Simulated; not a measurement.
Method: DFT PBE, scalar-relativistic, plane waves, PAW. All cells share a 420 eV cutoff and Γ-centred k meshes spaced about 0.3 Å⁻¹ or finer (0.25 for metals, 2π included). No spin polarisation in the final relaxations.

Temperature and zero-point effects are left out. All come from trial cells, and lower structures may exist.

Task: These unrelaxed guesses for Mg₇Te are each relaxed within their symmetry. Order them by the energy at which they end, lowest first.
A.

```xyz
8
Lattice="3.5320 2.0392 4.3590 -3.5320 2.0392 4.3590 0.0000 -4.0784 4.3590" Properties=species:S:1:pos:R:3 pbc="T T T"
Mg    0.0000   -2.0392    2.1795
Mg    1.7660    1.0196    2.1795
Mg   -1.7660    1.0196    2.1795
Mg    0.0000    2.0392    4.3590
Mg   -1.7660   -1.0196    4.3590
Mg    1.7660   -1.0196    4.3590
Mg    0.0000    0.0000    0.0000
Te    0.0000    0.0000    6.5384
```

B.

```xyz
8
Lattice="-3.3200 3.3200 3.3200 3.3200 -3.3200 3.3200 3.3200 3.3200 -3.3200" Properties=species:S:1:pos:R:3 pbc="T T T"
Mg    1.6600   -1.6600    1.6600
Mg    0.0000    0.0000    3.3200
Mg   -1.6600    1.6600    1.6600
Mg    0.0000    3.3200    0.0000
Mg    1.6600    1.6600    1.6600
Mg    3.3200    0.0000    0.0000
Mg    1.6600    1.6600   -1.6600
Te    0.0000    0.0000    0.0000
```

C.

```xyz
16
Lattice="5.9300 0.0000 0.0000 -2.9650 5.1355 0.0000 0.0000 0.0000 9.6100" Properties=species:S:1:pos:R:3 pbc="T T T"
Mg    1.4825    2.5678    0.0000
Mg    2.9650    3.4239    7.2075
Mg    4.4476    0.8558    7.2075
Mg   -1.4826    4.2797    2.4025
Mg    1.4826    4.2797    2.4025
Mg    2.9650    0.0000    4.8050
Mg    2.9650    1.7118    2.4025
Mg    2.9650    0.0000    0.0000
Mg    1.4825    2.5678    4.8050
Mg   -1.4825    2.5678    4.8050
Mg    0.0000    1.7117    2.4025
Mg   -1.4825    2.5678    0.0000
Mg    1.4824    0.8558    7.2075
Mg    0.0000    3.4237    7.2075
Te    0.0000    0.0000    4.8050
Te    0.0000    0.0000    0.0000
```

Result: A (ends in Fm-3m, 0 meV/atom), C (ends in P6_3/mmc, 37 meV/atom), B (ends in Im-3m, 85 meV/atom).

Spin–orbit coupling, which can matter for Te, is left out. With atoms moved at random, Fm-3m came back. Without a clear test, and held by symmetry: P6_3/mmc and Im-3m. Some candidate types were left out of the draw beforehand, so a known form may be missing.

Run times: 6 of the runs behind this (PBE cell relaxation; inputs of 8 to 16 atoms) took 9.4 to 96 s of wall time each (median 14 s), on one thread of Intel Xeon 6975P-C (Granite Rapids). Launch command: `dft run input.yaml --threads 1 --pin off --max-ram 2560MiB --backend cpu --events-out ev --progress --plain --runs-dir out`. The hosts were shared, and the program was a development build.
